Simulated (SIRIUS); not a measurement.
# GePd (Pm-3m) in SIRIUS: reference runs

Reference runs on GePd: the cell as given and a disturbed copy.

All numbers are computed with SIRIUS 7.10.0; they aren't measurements. Logs are shortened: lines on timing, memory, paths and dates and some standing lists are left out, and cuts for length are marked. The log counts tension as positive stress, the text compression.

### Step 1. The crystal as given

The structure is cubic, space group Pm-3m (No. 221). Conventional cell: a = 3.172 Å, b = 3.172 Å, c = 3.172 Å, α = 90.00°, β = 90.00°, γ = 90.00°. Around Ge (site symmetry m-3m) lie 8 Pd at 2.75 Å. Pd (site symmetry m-3m) is surrounded by 8 Ge at 2.75 Å.

The cell was built by a generator and needn't be a form met in nature.

### Step 2. Single point, PBE

Contents of sirius.json:

```json
{
  "control": {
    "processing_unit": "cpu",
    "verbosity": 2,
    "num_bands_to_print": 25,
    "print_forces": true,
    "print_stress": true
  },
  "parameters": {
    "electronic_structure_method": "pseudopotential",
    "xc_functionals": ["XC_GGA_X_PBE", "XC_GGA_C_PBE"],
    "gk_cutoff": 9.1,
    "pw_cutoff": 18.2,
    "ngridk": [8, 8, 8],
    "shiftk": [0, 0, 0],
    "smearing": "fermi_dirac",
    "smearing_width": 0.0018374661,
    "num_bands": 25,
    "num_mag_dims": 0,
    "num_dft_iter": 100,
    "energy_tol": 1e-08,
    "density_tol": 1e-06
  },
  "iterative_solver": {
    "type": "davidson",
    "min_tolerance": 1e-09,
    "tolerance_scale": [0.1, 0.25]
  },
  "mixer": {
    "type": "anderson",
    "beta": 0.7,
    "max_history": 8
  },
  "settings": {
    "tol_ne": 1e-10,
    "pseudo_grid_cutoff": 6.5
  },
  "unit_cell": {
    "lattice_vectors": [
      [5.993587657692, 0.0, 0.0],
      [0.0, 5.993587657692, 0.0],
      [0.0, 0.0, 5.993587657692]
    ],
    "atom_coordinate_units": "lattice",
    "atom_types": ["Ge", "Pd"],
    "atom_files": {
      "Pd": "Pd.json",
      "Ge": "Ge.json"
    },
    "atoms": {
      "Ge": [
        [0.0, 0.0, 0.0]
      ],
      "Pd": [
        [0.5, 0.5, 0.5]
      ]
    }
  }
}
```

Potentials or basis: PseudoDojo 0.4.1 PBE standard (scalar relativistic).

Launch:

```
$ upf_to_json Pd.upf
$ upf_to_json Ge.upf
$ OMP_NUM_THREADS=1 sirius.scf --input=sirius.json --output=out.json --task=0
```

Log:

```text
[info] SIRIUS version : 7.10.0
[info] number of MPI ranks           : 1
[info] MPI grid                      : 1 1
[info] maximum number of OMP threads : 1
[fft] FFT context for density and potential
[fft] =====================================
[fft]   comm size                             : 1
[fft]   plane wave cutoff                     : 18.2
[fft]   grid size                             : 40 40 40   total : 64000
[fft]   grid limits                           : -19 20   -19 20   -19 20
[fft]   number of G-vectors within the cutoff : 10988
[fft]   local number of G-vectors             : 10988
[fft]   number of G-shells                    : 615
[fft] FFT context for coarse grid
[fft] =====================================
[fft]   comm size                             : 1
[fft]   plane wave cutoff                     : 18.2
[fft]   grid size                             : 40 40 40   total : 64000
[fft]   grid limits                           : -19 20   -19 20   -19 20
[fft]   number of G-vectors within the cutoff : 10988
[fft]   local number of G-vectors             : 10988
[fft]   number of G-shells                    : 615
[unit cell] lattice vectors
[unit cell]   a1 :       5.9935876577      0.0000000000      0.0000000000
[unit cell]   a2 :       0.0000000000      5.9935876577      0.0000000000
[unit cell]   a3 :       0.0000000000      0.0000000000      5.9935876577
[unit cell] reciprocal lattice vectors
[unit cell]   b1 :       1.0483179134      0.0000000000      0.0000000000
[unit cell]   b2 :       0.0000000000      1.0483179134      0.0000000000
[unit cell]   b3 :       0.0000000000      0.0000000000      1.0483179134
[unit cell] unit cell volume :       215.30820689 [a.u.^3]
[unit cell] 1/sqrt(omega)    :         0.06815060
[unit cell] MT volume        :         0.00000000 ( 0.00%)
[unit cell] IT volume        :       215.30820689 (100.00%)
[unit cell] number of atom types : 2
[unit cell] type id : 0 symbol : Ge mt_radius :  15.590000 num_atoms : 1
[unit cell] type id : 1 symbol : Pd mt_radius :  12.510000 num_atoms : 1
[unit cell] total number of atoms : 2
[unit cell] number of symmetry classes : 2
[unit cell] number of PAW atoms : 0
[unit cell] atom id  type id  class id             position                      vector_field
[unit cell] ------------------------------------------------------------------------------------------
[unit cell]      0        0        0      0.00000   0.00000   0.00000      0.00000   0.00000   0.00000
[unit cell]      1        1        1      0.50000   0.50000   0.50000      0.00000   0.00000   0.00000
[unit cell] atom id         position (Cartesian, a.u.)
[unit cell] ---------------------------------------------
[unit cell]      0       0.000000    0.000000    0.000000
[unit cell]      1       2.996794    2.996794    2.996794
[unit cell] class id : 0 atom id : 0
[unit cell] class id : 1 atom id : 1
[unit cell] minimum bond length:     5.190599
[unit cell] total number of pseudo wave-functions: 18
[sym] space group number   : 221
[sym] international symbol : Pm-3m
[sym] Hall symbol          : -P 4 2 3
[sym] space group transformation matrix :
[sym]   1.0000  0.0000  0.0000
[sym]   0.0000  1.0000  0.0000
[sym]   0.0000  0.0000  1.0000
[sym] space group origin shift :
[sym]   0.0000  0.0000  0.0000
[sym] number of space group operations  : 48
[sym] number of magnetic group operations : 48
[sym] metric tensor error: 0.0000e+00
[sym] rotation matrix error: 3.3307e-16
[sym] symmetry operations
[... list of symmetry operations ...]
[atom type] label          : Ge
[atom type] --------------------------------------------------------------------------------
[atom type] symbol         : Ge
[atom type] name           :
[atom type] zn             : 14
[atom type] mass           : 0
[atom type] mt_radius      : 15.59
[... 281 lines left out ...]
[diagonalize] ik:    3   -2.489218   -1.231657   -1.230092   -1.230092   -0.290370   -0.289008   -0.289008   -0.288800   -0.288480    0.249891    0.404627    0.476234    0.497275    0.497275    0.538176    0.579076    0.821134    0.821134    0.924745    0.926160    1.035205    1.035205    1.074629    1.212898    1.312454
[diagonalize] ik:    4   -2.489205   -1.231905   -1.230072   -1.230072   -0.290347   -0.289083   -0.289083   -0.288508   -0.288465    0.276375    0.370318    0.478117    0.492278    0.492278    0.538565    0.580525    0.855493    0.855493    0.919189    0.936341    0.989041    0.989041    1.038856    1.206138    1.341112
[diagonalize] ...
[diagonalize] ik:   30   -2.489073   -1.231648   -1.231648   -1.230752   -0.289880   -0.289462   -0.289462   -0.288383   -0.287363    0.335366    0.436354    0.436354    0.515443    0.545836    0.564217    0.602831    0.602831    0.714253    0.763309    0.908118    0.908118    1.029298    1.277093    1.394199    1.394199
[diagonalize] ik:   31   -2.489067   -1.231382   -1.231372   -1.231372   -0.289666   -0.289568   -0.289568   -0.287807   -0.287807    0.340009    0.429433    0.429433    0.533908    0.542342    0.542342    0.584426    0.689414    0.689414    0.823283    0.839899    0.839899    1.021999    1.364675    1.364675    1.480729
[diagonalize] ik:   32   -2.489054   -1.231615   -1.231355   -1.231350   -0.289735   -0.289650   -0.289575   -0.287800   -0.287506    0.354755    0.423672    0.424113    0.513405    0.543597    0.552955    0.630202    0.643248    0.744570    0.774118    0.803420    0.857098    0.979004    1.386762    1.434032    1.486683
[diagonalize] ik:   33   -2.489042   -1.231592   -1.231592   -1.231330   -0.289782   -0.289660   -0.289660   -0.287648   -0.287349    0.372567    0.419457    0.419457    0.486005    0.548778    0.564797    0.665713    0.665713    0.725496    0.745451    0.818958    0.818958    0.930838    1.434311    1.525399    1.525399
[diagonalize] ik:   34   -2.489029   -1.231569   -1.231569   -1.231569   -0.289742   -0.289742   -0.289742   -0.287343   -0.287343    0.413707    0.413707    0.413707    0.435499    0.565037    0.565037    0.735089    0.735089    0.735089    0.740515    0.740515    0.740515    0.886570    1.595533    1.595533    1.595533
[find] Charges and magnetic moments
[find] --------------------------------------------------------------------------------
[find] total charge          : 32.000000
[find] Energy
[find] --------------------------------------------------------------------------------
[find] valence_eval_sum               :      -8.60570378
[find] <rho|V^{XC}>                   :     -32.12006865
[find] <rho|E^{XC}>                   :     -43.03176861
[find] <mag|B^{XC}>                   :       0.00000000
[find] <rho|V^{H}>                    :      97.02618672
[find] one-electron contribution      :     -73.51182184 (Ha),    -147.02364369 (Ry)
[find] hartree contribution           :      48.51309336
[find] xc contribution                :     -43.03176861
[find] ewald contribution             :    -156.79844240
[find] PAW contribution               :       0.00000000
[find] smearing (-TS)                 :      -0.00021061
[find] SCF correction                 :       0.00000171
[find] Total energy                   :    -224.82893778 (Ha),    -449.65787555 (Ry)
[find] Free energy (E-TS)             :    -224.82914838 (Ha),    -449.65829677 (Ry)
[find] band gap (eV)                  :       0.00000000
[find] Efermi                         :       0.62226792
[find] iteration : 11, RMS : 3.344188613422e-08, energy difference : 1.313651409873e-10
[find] Hartree energy of density residual : 7.674828098472e-15
[find] bands are converged : false
[find] iterative solver converged : true
[find] converged after 12 SCF iterations!
[find] Charges and magnetic moments
[find] --------------------------------------------------------------------------------
[find] total charge          : 32.000000
[find] Energy
[find] --------------------------------------------------------------------------------
[find] valence_eval_sum               :      -8.60570378
[find] <rho|V^{XC}>                   :     -32.12006865
[find] <rho|E^{XC}>                   :     -43.03176861
[find] <mag|B^{XC}>                   :       0.00000000
[find] <rho|V^{H}>                    :      97.02618672
[find] one-electron contribution      :     -73.51182184 (Ha),    -147.02364369 (Ry)
[find] hartree contribution           :      48.51309336
[find] xc contribution                :     -43.03176861
[find] ewald contribution             :    -156.79844240
[find] PAW contribution               :       0.00000000
[find] smearing (-TS)                 :      -0.00021061
[find] SCF correction                 :       0.00000171
[find] Total energy                   :    -224.82893778 (Ha),    -449.65787555 (Ry)
[find] Free energy (E-TS)             :    -224.82914838 (Ha),    -449.65829677 (Ry)
[find] band gap (eV)                  :       0.00000000
[find] Efermi                         :       0.62226792
[ground_state] === stress tensor components [kbar] ===
[ground_state] === stress_kin ===
[ground_state] -102745.247369    0.000000    0.000000
[ground_state]     0.000000-102745.247369    0.000000
[ground_state]     0.000000    0.000000-102745.247369
[ground_state] === stress_har ===
[ground_state] -22097.072187    0.000000   -0.000000
[ground_state]     0.000000-22097.072187   -0.000000
[ground_state]    -0.000000   -0.000000-22097.072187
[ground_state] === stress_ewald ===
[ground_state] 71419.616036    0.000000    0.000000
[ground_state]     0.00000071419.616036    0.000000
[ground_state]     0.000000    0.00000071419.616036
[ground_state] === stress_vloc ===
[ground_state] -3667.393135    0.000000   -0.000000
[ground_state]     0.000000-3667.393135    0.000000
[ground_state]    -0.000000    0.000000-3667.393135
[ground_state] === stress_xc ===
[ground_state] -14271.267621    0.000000    0.000000
[ground_state]     0.000000-14271.267621   -0.000000
[ground_state]     0.000000   -0.000000-14271.267621
[ground_state] === stress_core ===
[ground_state] 28625.200115    0.000000    0.000000
[ground_state]     0.00000028625.200115   -0.000000
[ground_state]     0.000000   -0.00000028625.200115
[ground_state] === stress_nonloc ===
[ground_state] 42732.828236    0.000000   -0.000000
[ground_state]     0.00000042732.828236   -0.000000
[ground_state]    -0.000000   -0.00000042732.828236
[ground_state] === stress_us_nl ===
[ground_state] 42732.828236    0.000000   -0.000000
[ground_state]     0.00000042732.828236   -0.000000
[ground_state]    -0.000000   -0.00000042732.828236
[ground_state] === stress_total ===
[ground_state]    -3.335925    0.000000    0.000000
[ground_state]     0.000000   -3.335925    0.000000
[ground_state]     0.000000    0.000000   -3.335925
[ground_state] ==== total Forces in Ha/bohr =====
[ground_state] atom:    0, force:       0.0000000      0.0000000      0.0000000
[ground_state] atom:    1, force:       0.0000000      0.0000000      0.0000000
[ground_state] ==== ultrasoft contribution from Qij =====
[ground_state] atom:    0, force:       0.0000000      0.0000000      0.0000000
[ground_state] atom:    1, force:       0.0000000      0.0000000      0.0000000
[ground_state] ==== non-local contribution from Beta-projector =====
[ground_state] atom:    0, force:       0.0000000      0.0000000      0.0000000
[ground_state] atom:    1, force:       0.0000000      0.0000000      0.0000000
[ground_state] ==== contribution from local potential =====
[ground_state] atom:    0, force:       0.0000000      0.0000000      0.0000000
[ground_state] atom:    1, force:       0.0000000      0.0000000      0.0000000
[ground_state] ==== contribution from core density =====
[ground_state] atom:    0, force:       0.0000000      0.0000000      0.0000000
[ground_state] atom:    1, force:       0.0000000      0.0000000      0.0000000
[ground_state] ==== Ewald forces from ions =====
[ground_state] atom:    0, force:       0.0000000      0.0000000      0.0000000
[ground_state] atom:    1, force:       0.0000000      0.0000000      0.0000000
[~DFT_ground_state] local op. applied: 24234
[~DFT_ground_state] evp. work count: 3881.72
[~DFT_ground_state] number of iterative solver steps: 1278
```

Run time: 58 s. Hardware: 1 thread of Arm Neoverse V1, shared host; peak memory 0.39 GiB.

Results:

| Item | Value |
| --- | --- |
| Free energy | -6117.9128 eV |
| Pressure | 0.3 GPa |
| Band gap on the k mesh | none (metal or under the smearing width) |

Caveat: this set's palladium file may shift the pressure by some GPa.

### Step 3. Single point, PBE (atoms moved at random, drawn with an rms of 0.05 Å)

sirius.json, as its differences from that of step 2:

```diff
@@ -46,4 +46,4 @@
     "atom_files": {
-      "Pd": "Pd.json",
-      "Ge": "Ge.json"
+      "Ge": "Ge.json",
+      "Pd": "Pd.json"
     },
@@ -51,6 +51,6 @@
       "Ge": [
-        [0.0, 0.0, 0.0]
+        [-0.010609, 0.027697, 0.002427]
       ],
       "Pd": [
-        [0.5, 0.5, 0.5]
+        [0.498884, 0.511075, 0.498623]
       ]
```

Potentials or basis: PseudoDojo 0.4.1 PBE standard (scalar relativistic).

Launch:

```
$ upf_to_json Ge.upf
$ upf_to_json Pd.upf
$ OMP_NUM_THREADS=1 sirius.scf --input=sirius.json --output=out.json --task=0
```

Log:

```text
[info] SIRIUS version : 7.10.0
[info] number of MPI ranks           : 1
[info] MPI grid                      : 1 1
[info] maximum number of OMP threads : 1
[fft] FFT context for density and potential
[fft] =====================================
[fft]   comm size                             : 1
[fft]   plane wave cutoff                     : 18.2
[fft]   grid size                             : 40 40 40   total : 64000
[fft]   grid limits                           : -19 20   -19 20   -19 20
[fft]   number of G-vectors within the cutoff : 10988
[fft]   local number of G-vectors             : 10988
[fft]   number of G-shells                    : 615
[fft] FFT context for coarse grid
[fft] =====================================
[fft]   comm size                             : 1
[fft]   plane wave cutoff                     : 18.2
[fft]   grid size                             : 40 40 40   total : 64000
[fft]   grid limits                           : -19 20   -19 20   -19 20
[fft]   number of G-vectors within the cutoff : 10988
[fft]   local number of G-vectors             : 10988
[... 419 lines left out ...]
[ground_state] 42731.763999    0.569625    0.130486
[ground_state]     0.56962542732.368063   -0.228331
[ground_state]     0.130486   -0.22833142731.517350
[ground_state] === stress_total ===
[ground_state]    -4.884478    1.103287    0.255729
[ground_state]     1.103287   -4.589696   -0.443743
[ground_state]     0.255729   -0.443743   -5.008644
[ground_state] ==== total Forces in Ha/bohr =====
[ground_state] atom:    0, force:       0.0011158     -0.0019314     -0.0004493
[ground_state] atom:    1, force:      -0.0011156      0.0019301      0.0004488
[ground_state] ==== ultrasoft contribution from Qij =====
[ground_state] atom:    0, force:       0.0000000      0.0000000      0.0000000
[ground_state] atom:    1, force:       0.0000000      0.0000000      0.0000000
[ground_state] ==== non-local contribution from Beta-projector =====
[ground_state] atom:    0, force:      -0.0040483      0.0071042      0.0016206
[ground_state] atom:    1, force:      -0.0000573      0.0001164      0.0000212
[ground_state] ==== contribution from local potential =====
[ground_state] atom:    0, force:      -0.2744306      0.4791789      0.1100942
[ground_state] atom:    1, force:       0.2786094     -0.4865274     -0.1117656
[ground_state] ==== contribution from core density =====
[ground_state] atom:    0, force:       0.0000773     -0.0001350     -0.0000310
[ground_state] atom:    1, force:      -0.0001504      0.0002618      0.0000601
[ground_state] ==== Ewald forces from ions =====
[ground_state] atom:    0, force:       0.2795177     -0.4880796     -0.1121333
[ground_state] atom:    1, force:      -0.2795177      0.4880796      0.1121333
[~DFT_ground_state] local op. applied: 182863
[~DFT_ground_state] evp. work count: 29593.4
[~DFT_ground_state] number of iterative solver steps: 9911
```

Wall time 6.6 min (1 thread of Arm Neoverse V1, shared host); peak memory 1.5 GiB.

What came out:

| Property | Result |
| --- | --- |
| Free energy | -6117.9092 eV |
| Pressure | 0.5 GPa |
| Largest force | 0.117 eV/Å |
| Band gap on the k mesh | none (metal or under the smearing width) |

Forces on the atoms (eV/Å):
```
Ge   0.057 -0.099 -0.023
Pd  -0.057  0.099  0.023
```

Stress tensor (GPa, compression positive):
```
 0.49 -0.11 -0.03
-0.11  0.46  0.04
-0.03  0.04  0.50
```

Caveat: this set's palladium file may shift the pressure by some GPa.
